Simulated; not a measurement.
The calculation used DFT PBE, scalar-relativistic, plane waves, PAW. Settings: cutoff 420 eV, Γ-centred meshes spaced at most about 0.3 Å⁻¹, and about 0.25 Å⁻¹ or finer for metals (2π included), Gaussian smearing. No spin polarisation.

Temperature and zero-point effects are left out.

Question: Order these relaxed structures of Zr₂BW₅ by energy, lowest first, with the energy over the lowest of them.
1.

```cif
data_structure
_symmetry_space_group_name_H-M 'I4/mmm'
_symmetry_Int_Tables_number 139
_cell_length_a 3.1630
_cell_length_b 3.1630
_cell_length_c 26.6261
_cell_angle_alpha 90.000
_cell_angle_beta 90.000
_cell_angle_gamma 90.000
_cell_volume 266.38
loop_
_atom_site_label
_atom_site_type_symbol
_atom_site_symmetry_multiplicity
_atom_site_Wyckoff_symbol
_atom_site_fract_x
_atom_site_fract_y
_atom_site_fract_z
_atom_site_occupancy
Zr1 Zr 4 e 0.00000 0.00000 0.40852 1
B1 B 2 b 0.50000 0.50000 0.00000 1
W1 W 4 e 0.50000 0.50000 0.33825 1
W2 W 4 e 0.00000 0.00000 0.28148 1
W3 W 2 a 0.00000 0.00000 0.00000 1
```

2.

```cif
data_structure
_symmetry_space_group_name_H-M 'P-3m1'
_symmetry_Int_Tables_number 164
_cell_length_a 3.1479
_cell_length_b 3.1479
_cell_length_c 15.7283
_cell_angle_alpha 90.000
_cell_angle_beta 90.000
_cell_angle_gamma 120.000
_cell_volume 134.97
loop_
_atom_site_label
_atom_site_type_symbol
_atom_site_symmetry_multiplicity
_atom_site_Wyckoff_symbol
_atom_site_fract_x
_atom_site_fract_y
_atom_site_fract_z
_atom_site_occupancy
Zr1 Zr 2 d 0.33333 0.66667 0.09453 1
B1 B 1 a 0.00000 0.00000 0.00000 1
W1 W 2 d 0.33333 0.66667 0.63136 1
W2 W 1 b 0.00000 0.00000 0.50000 1
W3 W 2 c 0.00000 0.00000 0.24536 1
```

Answer: 1 (0 meV/atom), 2 (425 meV/atom). Forms: cell 1 I4/mmm; cell 2 P-3m1. Counting W or Zr atoms around B (for each partner element, those within 1.25 times its shortest distance or 1.15 times the sum of covalent radii, where it is the nearest in units of that sum or under 1.3): cell 1 has B 6; cell 2 has B 6. Both come from invented guesses.

Spin–orbit coupling, which can matter for W, is left out. Cells relaxed within their symmetry can be saddle points. Some structure types and database cells were kept out of the candidates from the start, so a known form may be missing.
